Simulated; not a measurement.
An input:

```yaml
crystal:
  lattice:
    - [1.8528687522, 1.0697542729, 7.7693624385]
    - [-1.8528687522, 1.0697542729, 7.7693624385]
    - [0.0, -2.1395085456, 7.7693624385]
  atoms:
    - { symbol: As, position: [0.8036248696, 0.8036248696, 0.8036248696] }
    - { symbol: As, position: [0.1963751304, 0.1963751304, 0.1963751304] }
hamiltonian:
  xc: blyp
  pseudopotentials:
    kind: paw
    paw:
      As: "pseudopotentials/As.paw"
basis:
  ecutwfc: 420
  fft_grid_basis: typed
kpoints:
  mp_grid: { grid: [16, 16, 16], shift: [0, 0, 0] }
magnetization:
  spin_polarized: false
scf:
  occupations: { method: fermi_dirac, width: 0.1 }
```

Terminal output

```
Engine: dft, x86_64-unknown-linux-gnu
Pseudopotentials: kind: paw
Pseudopotential: As, paw, valence charge 15, recommended cutoff 420 eV (normal) 
Functional definition: BLYP
  parameter beta = 0.0042
  parameter a = 0.04918
  parameter b = 0.132
  parameter c = 0.2533
  parameter d = 0.349
  exchange = b88_x(beta = beta)
  correlation = lyp_c(a = a, b = b, c = c, d = d)
Crystal: 2 atoms, lattice volume = 92.399 Å³
Basis set: ecut = 420 eV, 1795 PW (Γ), exchange–correlation on 108×108×108 points (8 copies of the dense FFT grid, shifted against one another)
Bands: 19, of which v1, the nominal top of the filled ones, is band 15 counted from 1 (14 counted from 0)
Symmetry: 12 space group operations
Space group: R-3m (ITA 166), of the structure as read, at distance tolerance 4.5e-5 Å
k-points: 417 of 4096
Non-local potential: As, projectors of the file, l = 0: 2, l = 1: 2, l = 2: 3, l = 3: 1
PAW form: soft (Blöchl's): semilocal exchange-correlation on the pseudo side does not see the compensation charge
PAW frozen core: As, regenerated for the run's functional, and the local potential with it (the file was generated under x = pbe(κ = 0.804, μ = 0.2195149727645171), c = pbe(β = 0.06672455060314922))
PAW one-centre angular grid: As, 590 points (default); XC on 64 Gauss nodes
Initial density: superposition of atomic densities (neutral atoms: chi_scale 0, normalization atom), corrected by the library's trained network
Initial wavefunctions: pseudopotential atomic-orbital guess
Functional: x = b88, c = lyp
SCF iter   1: F=—  HF=-9733.628072 eV  |F-HF|=—  |Δ(HF+E_count)|=         —  Δρ=3.71e-3  dr2=1.04e-2  ethr=1.77e-3  ⟨swp⟩=5.4  Hψ=37266  notcnv=0
SCF iter   2: F=—  HF=-9733.625401 eV  |F-HF|=—  |Δ(HF+E_count)|=   2.67e-3  Δρ=1.97e-3  dr2=3.35e-3  ethr=3.45e-5  ⟨swp⟩=2.0  Hψ=11786  notcnv=0
SCF iter   3: F=—  HF=-9733.624550 eV  |F-HF|=—  |Δ(HF+E_count)|=   8.51e-4  Δρ=1.67e-4  dr2=6.12e-5  ethr=1.12e-5  ⟨swp⟩=2.0  Hψ=11504  notcnv=0
SCF iter   4: F=—  HF=-9733.624556 eV  |F-HF|=—  |Δ(HF+E_count)|=   5.22e-6  Δρ=4.89e-5  dr2=2.82e-6  ethr=2.04e-7  ⟨swp⟩=2.0  Hψ=9529  notcnv=0
SCF iter   5: F=—  HF=-9733.624555 eV  |F-HF|=—  |Δ(HF+E_count)|=   5.99e-7  Δρ=1.43e-5  dr2=1.81e-7  ethr=9.41e-9  ⟨swp⟩=2.0  Hψ=9930  notcnv=0
SCF iter   6: F=-9733.624555 eV  HF=-9733.624555 eV  |F-HF|=4.51e-9  |Δ(HF+E_count)|=   7.61e-9  Δρ=2.08e-6  dr2=2.77e-9  ethr=3.33e-10  ⟨swp⟩=2.5  Hψ=16318  notcnv=0
SCF 1 converged in 6 iterations: F = -9733.624555 eV  dr2 = 2.77e-9
SCF converged after 6 iterations
Free energy (F): -9733.624555 eV
Harris-Foulkes:  -9733.624555 eV  (|F-HF|=4.51e-9)
Internal energy: -9733.624507 eV  (E = F + TS)
E sigma→0 (E₀):  -9733.624531 eV
Entropy (-TS):   -0.000048 eV (-0.024 meV/atom)
Fermi energy:    2.718686 eV
--- Per-component energies (eV) ---
  E_band       = -693.466169
  E_kinetic    = 204.177072
  E_local      = -6916.691246  (includes V_loc(G=0)·N_el)
  E_nonlocal   = -1346.407982
  E_hartree    = 3525.825783
  E_xc         = -154.951622
  E_vxc        = -152.933433  (∫ρ·V_xc dr)
  E_paw        = -3693.774625  (= ΣΔE_a)
  E_vpaw       = 466.737220  (= ΣTr[D̂ρ^β])
  E_aug_tail   = 0.000018  (compensation charges beyond the density's cutoff)
  E_ewald      = -1352.193145
  E_core_change = 0.391239  (= ΣΔE_core)
  E_smearing   = -0.000048  (= −TS)
  E_closure    = -0.000000  (closes the sum)
  Σ components = -9733.624555   (vs F -9733.624555, Δ=0.00e0)
```

Timing: the run behind this (2 atoms in its input) took 27 s on one thread (processor not recorded). The program was a development build.
